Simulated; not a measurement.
An ordered 4-atom cell of InGaN2 on the wurtzite lattice (P3m1), relaxed with r2SCAN. Ga has 4 N at 1.92–2.03 Å; In has 4 N at 2.10–2.18 Å; N has 1 Ga at 1.92 Å and 3 In at 2.10 Å; N has 3 Ga at 2.03 Å and 1 In at 2.18 Å.

Space group P3m1 (No. 156). a = 3.359 Å, b = 3.359 Å, c = 5.505 Å, α = 90.00°, β = 90.00°, γ = 120.00°

| atom | site | symmetry | x | y | z |
| --- | --- | --- | --- | --- | --- |
| Ga | 1b | 3m. | 0.3333 | 0.6667 | 0.0024 |
| In | 1c | 3m. | 0.6667 | 0.3333 | 0.5003 |
| N | 1b | 3m. | 0.3333 | 0.6667 | 0.3517 |
| N | 1c | 3m. | 0.6667 | 0.3333 | 0.8956 |

4 runs of the program on this cell differ in the functional (and in the settings that go with it). Levels are in eV from each run's valence top; v1 is the last filled band, c1 the first empty one.

Run A, mean stress -0.9 GPa (compression positive):

| point | v5 | v3 | v1 | c1 | c2 | c3 |
| --- | --- | --- | --- | --- | --- | --- |
| Γ | -1.29 | -0.30 | 0.00 | 1.41 | 4.63 | 9.04 |
| M | -5.19 | -2.87 | -0.98 | 5.30 | 6.20 | 6.34 |
| K | -5.18 | -3.10 | -2.58 | 5.72 | 7.79 | 7.90 |
| A | -3.80 | -1.01 | -0.30 | 3.82 | 4.46 | 7.95 |
| L | -6.15 | -2.32 | -1.64 | 4.52 | 4.97 | 7.86 |
| H | -5.71 | -3.78 | -1.33 | 6.70 | 6.77 | 7.11 |

Run B, mean stress 0.0 GPa (compression positive):

| point | v5 | v3 | v1 | c1 | c2 | c3 |
| --- | --- | --- | --- | --- | --- | --- |
| Γ | -1.24 | -0.31 | 0.00 | 0.67 | 3.81 | 8.13 |
| M | -4.90 | -2.75 | -0.92 | 4.49 | 5.44 | 5.53 |
| K | -4.92 | -2.95 | -2.43 | 5.04 | 6.84 | 6.88 |
| A | -3.65 | -0.99 | -0.27 | 3.00 | 3.62 | 7.19 |
| L | -5.77 | -2.23 | -1.53 | 3.76 | 4.26 | 6.90 |
| H | -5.37 | -3.54 | -1.28 | 5.89 | 5.96 | 6.33 |

Run C, mean stress -1.1 GPa (compression positive):

| point | v5 | v3 | v1 | c1 | c2 | c3 |
| --- | --- | --- | --- | --- | --- | --- |
| Γ | -1.30 | -0.29 | 0.00 | 2.06 | 5.34 | 9.78 |
| M | -5.24 | -2.90 | -0.99 | 6.02 | 6.92 | 7.08 |
| K | -5.24 | -3.14 | -2.62 | 6.43 | 8.54 | 8.65 |
| A | -3.85 | -1.03 | -0.31 | 4.53 | 5.19 | 8.69 |
| L | -6.21 | -2.35 | -1.66 | 5.23 | 5.68 | 8.60 |
| H | -5.77 | -3.83 | -1.35 | 7.43 | 7.51 | 7.84 |

Run D, mean stress +4.8 GPa (compression positive):

| point | v5 | v3 | v1 | c1 | c2 | c3 |
| --- | --- | --- | --- | --- | --- | --- |
| Γ | -1.20 | -0.31 | 0.00 | 0.35 | 3.34 | 7.51 |
| M | -4.84 | -2.66 | -0.90 | 4.04 | 4.95 | 5.12 |
| K | -4.81 | -2.89 | -2.37 | 4.66 | 6.25 | 6.30 |
| A | -3.58 | -0.96 | -0.26 | 2.61 | 3.22 | 6.59 |
| L | -5.71 | -2.17 | -1.49 | 3.35 | 3.83 | 6.33 |
| H | -5.32 | -3.49 | -1.25 | 5.36 | 5.46 | 5.88 |

Problem. Match the runs to PBE, r2SCAN, HSE06, PBE0.

Solution. A is HSE06, B is r2SCAN, C is PBE0, D is PBE. In order of the gap: PBE 0.35, r2SCAN 0.67, HSE06 1.41, PBE0 2.06 eV. The stress vanishes for r2SCAN, which relaxed the cell.

All values are calculated for a non-magnetic cell, which may be hypothetical.

Spin-orbit coupling is left out, which matters wherever the heavy atoms make up the band edges.

The stress of a hybrid is loosely converged in these runs.

The meshes of the hybrids are coarse, so their gaps aren't converged to the digits shown.

Wall times with 4 atoms in the input: PBE band structure, 11 s; r2SCAN single point, 19 s; PBE relaxation, 56 s; r2SCAN relaxation, 63 s; PBE0 single point, 2.2 min; HSE06 single point, 2.4 min. They ran on 2 threads of Intel Xeon Platinum 8375C (Ice Lake). Launch command: `dft run input.yaml --threads 2 --pin off --max-ram 2211MiB --backend cpu --events-out ev --progress --plain --runs-dir out`. This isn't a like-for-like benchmark. The hosts were shared, and the program was a development build.
